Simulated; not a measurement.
# ZrH₂ (fluorite structure)

Computed with an electronic-structure code (plane waves, PAW, 420 eV cutoff): PBEsol, scalar-relativistic, no spin polarisation, Γ-centred 10×10×10 mesh, 0.05 eV Gaussian smearing; PAW files: the program's generated set soft_2.

```
CELL_PARAMETERS angstrom
0.00000 2.38186 2.38186
2.38186 0.00000 2.38186
2.38186 2.38186 0.00000
ATOMIC_POSITIONS crystal
Zr 0.00000 0.00000 0.00000
H 0.25000 0.25000 0.25000
H 0.75000 0.75000 0.75000
```

The start was a prototype's sites filled with these elements. The Crystallography Open Database lists the compound in space group I4/mmm, so this is a trial structure.

The cell is relaxed to zero pressure at this level.

The cell has space group Fm-3m (read at 0.01 Å). In it the stress is -0.09, -0.09, -0.09, 0.00, 0.00, 0.00 GPa and the largest force component 0.000 eV/Å. Each change below starts from this cell, without further relaxation. Stress is in GPa, positive in compression, in the order xx, yy, zz, yz, xz, xy; energies are counted from the cell above and are free energies with the smearing's entropy, which match forces and stress in a metal.

Problem. What happens when atom 3 (H) is moved by 0.08 Å along z?

Solution. The energy changes by 15.7 meV per cell, and the force on it along the shift is -0.392 eV/Å (−F/u = 4.90 eV/Å²). Stress: 0.06, 0.06, 0.12, 0.00, 0.00, 1.93.
```tsv
atom	Fx (eV/Å)	Fy	Fz
Zr1	0.000	0.000	0.344
H2	0.000	0.000	0.049
H3	0.000	0.000	-0.392
```
In a harmonic crystal the energy would rise by −½F·u = ½ × 4.90 × 0.08² eV = 15.7 meV, which matches.

Problem. What stress follows from an engineering strain of -1 % in zz, atoms carried along?

Solution. 1.81, 1.81, 0.46, 0.00, 0.00, 0.00 GPa; the energy changes by 0.3 meV per cell.
The stress across the strain changes more than along it (C12 over C11 with clamped atoms), which a stable cubic crystal can't show: the cell is unstable or the mesh too coarse.
The change of the stress over the strain gives a clamped-atom stiffness of about 55 GPa for this component, a secant value that lies under the elastic constant in tension and over it in compression, by several per cent for each per cent of strain.

Cost: 3 timed runs behind this (PBEsol single point; inputs of 3 atoms) took 1.1 to 2.2 s of wall time each, on 4 threads (processor not recorded). The program was a development build.
